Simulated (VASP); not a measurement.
# MgTe in VASP: relaxing the cell with several functionals

Aim: the equilibrium cell of MgTe built on the rocksalt prototype with PBE, PBEsol and LDA. This is a trial cell built on a prototype, not taken from a measured structure, and it needn't be the compound's ground state.

Program: VASP 6.6.1. PAW datasets, plane waves, zero pressure. Simulation only: spin-unpolarised, and no claim that this is the phase found in nature.

## (1) The structure to begin with

The symmetry is Fm-3m (No. 225, cubic); a = 5.818 Å in the conventional setting, 24.62 Å³ an atom. Mg has 6 Te at 2.91 Å; Te has 6 Mg at 2.91 Å.

The structure in full:

```cif
data_structure
_symmetry_space_group_name_H-M 'Fm-3m'
_symmetry_Int_Tables_number 225
_cell_length_a 5.8184
_cell_length_b 5.8184
_cell_length_c 5.8184
_cell_angle_alpha 90.000
_cell_angle_beta 90.000
_cell_angle_gamma 90.000
_cell_volume 196.98
loop_
_atom_site_label
_atom_site_type_symbol
_atom_site_symmetry_multiplicity
_atom_site_Wyckoff_symbol
_atom_site_fract_x
_atom_site_fract_y
_atom_site_fract_z
_atom_site_occupancy
Mg1 Mg 4 a 0.00000 0.00000 0.00000 1
Te1 Te 4 b 0.50000 0.00000 0.00000 1
```

## (2) PBE: cell and atoms

File INCAR:

```
ENCUT = 600.000000
SIGMA = 0.020000
EDIFF = 1.00e-07
EDIFFG = -5.00e-03
GGA = PE
PREC = Accurate
IBRION = 2
ISIF = 3
ISMEAR = -1
NBANDS = 11
NELM = 120
NSW = 40
LASPH = .TRUE.
LCHARG = .FALSE.
LWAVE = .FALSE.
LREAL = .FALSE.
```

File KPOINTS:

```
KPOINTS created by Atomic Simulation Environment
0
Gamma
8 8 8
0 0 0
```

File POSCAR:

```
Mg Te
 1.0000000000000000
     0.0000000000000000    2.9092229999999999    2.9092229999999999
     2.9092229999999999    0.0000000000000000    2.9092229999999999
     2.9092229999999999    2.9092229999999999    0.0000000000000000
 Mg  Te
   1   1
Cartesian
  0.0000000000000000  0.0000000000000000  0.0000000000000000
  2.9092229999999999  2.9092229999999999  2.9092229999999999
```

Potentials: the recommended PBE PAW datasets, 8 valence electrons in the neutral cell.

The run is started by

```
$ mpirun -np 1 vasp_std
```

Further steps of the session: Relaxation with PBEsol; Relaxing with LDA.

**Question.** What will these runs give? Wanted: for each run, a; volume; space group.

The runs gave:

| level | a (Å) | volume (Å³/atom) | space group |
| --- | --- | --- | --- |
| PBE | 5.972 | 26.625 | Fm-3m |
| PBEsol | 5.908 | 25.776 | Fm-3m |
| LDA | 5.843 | 24.935 | Fm-3m |

**Reading.** The PBE run changed the volume by +8.1 % from its own start of 24.62 Å³/atom. LDA gives the smallest cell and PBE the largest, 6.8 % apart in volume. LDA's volume lies 6.3 % below PBE's.

Wall times with 2 atoms in the input: LDA relaxation, 11 s; PBEsol relaxation, 15 s; PBE relaxation, 21 s. They ran on one MPI rank of Intel Xeon Platinum 8488C. The times give a sense of scale, and aren't a controlled comparison. The hosts were shared with other jobs.
